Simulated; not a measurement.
**What a trial cell of TiSb₂ relaxes into**

Theory: DFT PBE, scalar-relativistic, plane waves, PAW. Cutoff 420 eV, Γ-centred k mesh, Gaussian smearing, no spin polarisation in the final step.

The start puts TiSb₂ on the marcasite structure type (Pnnm, No. 58), with Ti in place of Fe, Sb in place of S, at a guessed volume.

```xyz
6
Lattice="5.0939 0.0000 0.0000 0.0000 6.2171 0.0000 0.0000 0.0000 3.8811" Properties=species:S:1:pos:R:3 pbc="T T T"
Ti    0.0000    0.0000    0.0000
Ti    2.5470    3.1085    1.9406
Sb    1.0208    2.3544    0.0000
Sb    4.0731    3.8627    0.0000
Sb    3.5678    0.7541    1.9406
Sb    1.5261    5.4629    1.9406
```

Steps on the 4×4×4 mesh (6 atoms). 10 of 10 steps are shown, and the free energy counts from the last. Trial steps that were taken back and renewals of the plane-wave basis can be among the rows.

| step | ΔF (meV/atom) | V (Å³/atom) | P (GPa) | largest force component (eV/Å) |
| --- | --- | --- | --- | --- |
| 1 | 729.1 | 20.49 | 35.43 | 1.436 |
| 2 | 286.6 | 22.96 | 16.03 | 0.423 |
| 3 | 109.2 | 24.86 | 6.11 | 0.115 |
| 4 | 43.9 | 25.79 | 0.79 | 0.174 |
| 5 | 24.5 | 25.63 | -0.40 | 0.228 |
| 6 | 21.3 | 25.51 | 0.16 | 0.015 |
| 7 | 3.7 | 25.51 | 1.46 | 0.019 |
| 8 | 1.0 | 26.10 | -0.43 | 0.079 |
| 9 | 0.1 | 25.96 | 0.00 | 0.003 |
| 10 | 0.0 | 25.96 | -0.01 | 0.003 |

A final relaxation ran on a 6×6×10 mesh. The relaxed crystal, Pnnm (No. 58):

```
Ti Sb
1.0
     6.09516    0.00000    0.00000
     0.00000    7.15096    0.00000
     0.00000    0.00000    3.57081
Ti Sb
2 4
Direct
  0.00000 0.00000 0.00000
  0.50000 0.50000 0.50000
  0.18195 0.36677 0.00000
  0.81805 0.63323 0.00000
  0.68195 0.13323 0.50000
  0.31805 0.86677 0.50000
```

```json
{
 "Volume per atom": "25.94 Å³",
 "Density": "6.22 g/cm³",
 "Energy over the elements": "-0.11 eV/atom",
 "Gap on the 6×6×10 mesh": "0 eV (a metal)"
}
```

Formation energies are uncorrected and refer to the elements' standard structures at the same level.

The final run used a 6×6×10 mesh on its 6-atom cell and 0.10 eV smearing. For metals, differences of a few meV/atom aren't resolved. Spin–orbit coupling is left out.

Symmetry constrained the relaxation, so the result can be a saddle point.

Cost: 4 runs of about 8.8 core-minutes in all, on Arm Neoverse V1 (shared hosts).